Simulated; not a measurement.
The calculation used DFT PBE, scalar-relativistic, plane waves, PAW. Settings: cutoff 420 eV, Γ-centred meshes spaced at most about 0.3 Å⁻¹, and about 0.25 Å⁻¹ or finer for metals (2π included), Gaussian smearing. No spin polarisation in the final relaxations.

All energies are static (0 K, no zero-point motion). All come from trial cells, and lower structures may exist.

Question: Order these relaxed structures of BeZnTeO by energy, lowest first, with the energy over the lowest of them.
A.

```
CELL_PARAMETERS angstrom
3.26777 0.00000 0.00000
-1.63389 2.82997 0.00000
0.00000 0.00000 12.69285
ATOMIC_POSITIONS crystal
Be 0.00000 0.00000 0.50000
Be 0.00000 0.00000 0.00000
Zn 0.00000 0.00000 0.68403
Zn 0.00000 0.00000 0.31597
Te 0.33333 0.66667 0.86988
Te 0.66667 0.33333 0.13012
O 0.33333 0.66667 0.41838
O 0.66667 0.33333 0.58162
```

B.

```
CELL_PARAMETERS angstrom
3.89182 0.00000 0.00000
0.00000 3.92926 0.00000
0.00000 0.00000 10.81205
ATOMIC_POSITIONS crystal
Be 0.50000 0.00000 0.50061
Be 0.00000 0.50000 0.49939
Zn 0.50000 0.50000 0.98127
Zn 0.00000 0.00000 0.01873
Te 0.50000 0.50000 0.64144
Te 0.00000 0.00000 0.35856
O 0.50000 0.00000 0.95492
O 0.00000 0.50000 0.04508
```

C.

```
CELL_PARAMETERS angstrom
3.60149 0.00000 0.00000
-1.80075 3.11898 0.00000
0.00000 0.00000 7.19607
ATOMIC_POSITIONS crystal
Be 0.00000 0.00000 0.16032
Zn 0.00000 0.00000 0.73788
Te 0.66667 0.33333 0.27477
O 0.33333 0.66667 0.74583
```

D.

```
CELL_PARAMETERS angstrom
2.88997 0.00000 0.00000
-1.44498 2.50279 0.00000
0.00000 0.00000 10.84693
ATOMIC_POSITIONS crystal
Be 0.33333 0.66667 0.99206
Zn 0.66667 0.33333 0.30775
Te 0.00000 0.00000 0.58776
O 0.00000 0.00000 0.99234
```

Answer: D (0 meV/atom), B (230 meV/atom), C (553 meV/atom), A (650 meV/atom). Forms: D P3m1; B Pmmn; C P3m1; A P-3m1. D holds Te–Te nets (shortest 2.89 Å) (bonds between like non-metal atoms; other contacts aren't counted).

Weakly bound directions are ill-defined at this level, which has no dispersion term (P3m1 at 19.6 Å³/atom, Pmmn, P3m1 at 20.2 Å³/atom), and this can change margins and order among such cells. These runs have no spin–orbit coupling, which can matter for Te. Cells relaxed within their symmetry can be saddle points. Some candidate types were left out of the draw beforehand, so a known form may be missing.

Cost: 4 of the runs behind this (PBE cell relaxation; inputs of 4 to 8 atoms) needed 4.8 to 8.4 min of wall time each, on one thread of Intel Xeon at 2.7 GHz. Launch command: `dft run input.yaml --threads 1 --pin off --max-ram 2560MiB --backend cpu --events-out ev --progress --plain --runs-dir out`. The hosts were shared with other jobs. The program was a development build.
